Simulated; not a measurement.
All numbers below come from DFT PBE, scalar-relativistic, plane waves, PAW. Settings: cutoff 420 eV, Γ-centred meshes spaced at most about 0.3 Å⁻¹, and about 0.25 Å⁻¹ or finer for metals (2π included), Gaussian smearing. No spin polarisation.

Each guess is relaxed in cell and atoms at zero pressure, on a coarse mesh first where it starts far from rest and then on a converged one. The steps can't lower the symmetry of the start, but it can rise. Energies are static (0 K, no zero-point motion).

Two unrelaxed guesses for ScInSbP₃:

A.

```yaml
crystal:
  lattice:
    - [4.74277, 0.00000, 0.00000]
    - [-2.37138, 4.10736, 0.00000]
    - [0.00000, 0.00000, 7.52878]
  atoms:
    - { symbol: Sc, position: [0.33333, 0.66667, 0.50000] }
    - { symbol: In, position: [0.00000, 0.00000, 0.50000] }
    - { symbol: Sb, position: [0.33333, 0.66667, 0.00000] }
    - { symbol: P, position: [0.66667, 0.33333, 0.15168] }
    - { symbol: P, position: [0.66667, 0.33333, 0.84832] }
    - { symbol: P, position: [0.66667, 0.33333, 0.50000] }
```

B.

```yaml
crystal:
  lattice:
    - [4.99475, 0.00000, 0.00000]
    - [0.00000, 4.99475, 0.00000]
    - [0.00000, 0.00000, 5.87626]
  atoms:
    - { symbol: Sc, position: [0.00000, 0.00000, 0.00000] }
    - { symbol: In, position: [0.50000, 0.50000, 0.50000] }
    - { symbol: Sb, position: [0.00000, 0.00000, 0.50000] }
    - { symbol: P, position: [0.00000, 0.50000, 0.00000] }
    - { symbol: P, position: [0.50000, 0.00000, 0.00000] }
    - { symbol: P, position: [0.50000, 0.50000, 0.00000] }
```

Task: Do they relax into the same structure? If not, which is lower?

Result: No. B ends lower, by 0.33 eV/atom. A: P-6m2 at 24.4 Å³/atom → P-6m2 at 24.0 Å³/atom; B: P4/mmm at 24.4 Å³/atom → P4/mmm at 24.0 Å³/atom. Counting P or Sb atoms around In and Sc (for each partner element, those within 1.25 times its shortest distance or 1.15 times the sum of covalent radii, where it is the nearest in units of that sum or under 1.3), the end of A has Sc 5, In 3 and the end of B has Sc 6, In 6. The end of A holds P–P chains (shortest 2.22 Å); in the end of B the shortest P–P distance is 2.50 Å, near bonding range too. End of A. Conventional cell: a = 4.977 Å, c = 6.724 Å. Sc is surrounded by 3 In at 2.87 Å, 3 P at 2.87 Å, 2 Sb at 3.36 Å and 6 P at 3.63 Å; In is surrounded by 3 P at 2.87 Å and 3 Sc at 2.87 Å; around Sb lie 6 P at 3.09 Å and 2 Sc at 3.36 Å; P on a site of symmetry 3m has 2 P at 2.22–2.29 Å, 3 Sb at 3.09 Å, 3 In at 3.63 Å and 3 Sc at 3.63 Å; 1 more site not described. End of B. Conventional cell: a = 5.000 Å, c = 5.761 Å. Sc has 4 P at 2.50 Å and 2 Sb at 2.88 Å; In has 2 P at 2.88 Å and 4 Sb at 3.54 Å; Sb has 2 Sc at 2.88 Å; around P on a site of symmetry mmm lie 2 P at 2.50 Å and 2 Sc at 2.50 Å; 1 more site not described.

Ends held by symmetry can be saddle points. Neither end is the lowest form computed: that has space group P-6m2 (No. 187) and lies 189 meV/atom below the better end. These runs have no spin–orbit coupling, which can matter for Sb. Some types were kept out of the candidates beforehand, so the set may lack a known form.
